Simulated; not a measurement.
All numbers below come from DFT PBE, scalar-relativistic, plane waves, PAW. Settings: cutoff 420 eV, Γ-centred meshes spaced at most about 0.3 Å⁻¹, and about 0.25 Å⁻¹ or finer for metals (2π included), Gaussian smearing. No spin polarisation.

All energies are static (0 K, no zero-point motion).

Two forms of Ag3Sb2 were relaxed alike.

A.

```yaml
crystal:
  lattice:
    - [6.33185, 0.00000, 0.00000]
    - [0.00000, 6.33185, 0.00000]
    - [0.00000, 0.00000, 6.66068]
  atoms:
    - { symbol: Ag, position: [0.76780, 0.76780, 0.00000] }
    - { symbol: Ag, position: [0.23220, 0.23220, 0.00000] }
    - { symbol: Ag, position: [0.23220, 0.76780, 0.50000] }
    - { symbol: Ag, position: [0.76780, 0.23220, 0.50000] }
    - { symbol: Ag, position: [0.50000, 0.50000, 0.25000] }
    - { symbol: Ag, position: [0.50000, 0.50000, 0.75000] }
    - { symbol: Sb, position: [0.00000, 0.50000, 0.75000] }
    - { symbol: Sb, position: [0.50000, 0.00000, 0.25000] }
    - { symbol: Sb, position: [0.00000, 0.50000, 0.25000] }
    - { symbol: Sb, position: [0.50000, 0.00000, 0.75000] }
```

B.

```yaml
crystal:
  lattice:
    - [4.40982, -2.45003, 0.00000]
    - [4.40982, 2.45003, 0.00000]
    - [-0.22273, 0.00000, 5.55088]
  atoms:
    - { symbol: Ag, position: [0.10111, 0.10111, 0.22674] }
    - { symbol: Ag, position: [0.50000, 0.50000, 0.00000] }
    - { symbol: Ag, position: [0.89889, 0.89889, 0.77326] }
    - { symbol: Sb, position: [0.22386, 0.22386, 0.71658] }
    - { symbol: Sb, position: [0.77614, 0.77614, 0.28342] }
```

Problem. Which form is favoured at zero pressure, and by what margin per atom?

Solution. B is lower, by 56 meV/atom. A has space group P4_2/mcm (No. 132), 26.7 Å³/atom and no gap on its mesh; B has space group C2/m (No. 12), 24.0 Å³/atom and no gap. Counting Sb atoms around Ag (those within 1.25 times the shortest such distance or 1.15 times the sum of covalent radii; a plus sign parts nearer from farther groups; a slash parts the counts of unlike sites), A has Ag 4 and B has Ag 5/2+4. The denser one is the lower, and pressure would at first widen the difference. Even the lower one lies +0.09 eV/atom against the reference forms of the elements (uncorrected), so neither is stable at this level. Both come from invented guesses.

These runs have no spin–orbit coupling, which can matter for Sb. Cells relaxed within their symmetry can be saddle points.
